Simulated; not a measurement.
Method: DFT PBE, scalar-relativistic, plane waves, PAW, and for the lanthanide a 4f-in-core norm-conserving potential. All cells share a 770 eV cutoff and Γ-centred k meshes spaced about 0.3 Å⁻¹ or finer (0.25 for metals, 2π included). No spin polarisation.

These are static total energies at zero pressure.

Two relaxed structures of RbEr3:

A. Space group P6_3/mmc (No. 194), hexagonal, a = 3.623 Å, c = 25.840 Å. Around Rb lie 6 Rb at 3.62 Å and 6 Er at 4.30 Å; around Er on a site of symmetry 3m lie 9 Er at 3.42–3.62 Å and 3 Rb at 4.30 Å; Er on a site of symmetry -6m2 has 12 Er at 3.42–3.62 Å.

B. Space group P4/mmm (No. 123), tetragonal, a = 3.619 Å, c = 11.653 Å. Rb has 4 Rb at 3.62 Å and 8 Er at 4.38 Å; around Er on a site of symmetry 4mm lie 8 Er at 3.42–3.62 Å and 4 Rb at 4.38 Å; Er on a site of symmetry 4/mmm is surrounded by 12 Er at 3.42–3.62 Å.

Question: Which form is favoured at zero pressure, and by what margin per atom?

Answer: A is lower, by 21 meV/atom. A has space group P6_3/mmc (No. 194), 36.7 Å³/atom and no gap on its mesh; B has Rb and Er ordered on fcc sites, space group P4/mmm (No. 123), 38.1 Å³/atom and no gap. Counting all near atoms (those within 1.25 times the shortest distance at each site; a plus sign parts nearer from farther groups; a slash parts the counts of unlike sites), A has Rb 6+6, Er 9/12 and B has Rb 4+8, Er 8/12. The denser one is the lower, and pressure would at first widen the difference. Even the lower one lies +0.29 eV/atom against the reference forms of the elements (uncorrected), so neither is stable at this level. Both come from trial cells of a structure search.

The k mesh leaves some 4 meV/atom of noise in the energy of each metallic cell. Cells relaxed within their symmetry can be saddle points.

The lanthanide is trivalent by construction, without f bands, f moments or other valences.

Time and hardware: of two of the runs behind this (PBE cell relaxation; inputs of 4 to 8 atoms), the shorter needed 3.2 min of wall time and the longer 5.7 min, on one thread of Arm Neoverse V1. Launch command: `dft run input.yaml --threads 1 --pin off --max-ram 2816MiB --backend cpu --events-out ev --progress --plain --runs-dir out`. The hosts were shared, so the times are rough. The program was a development build.
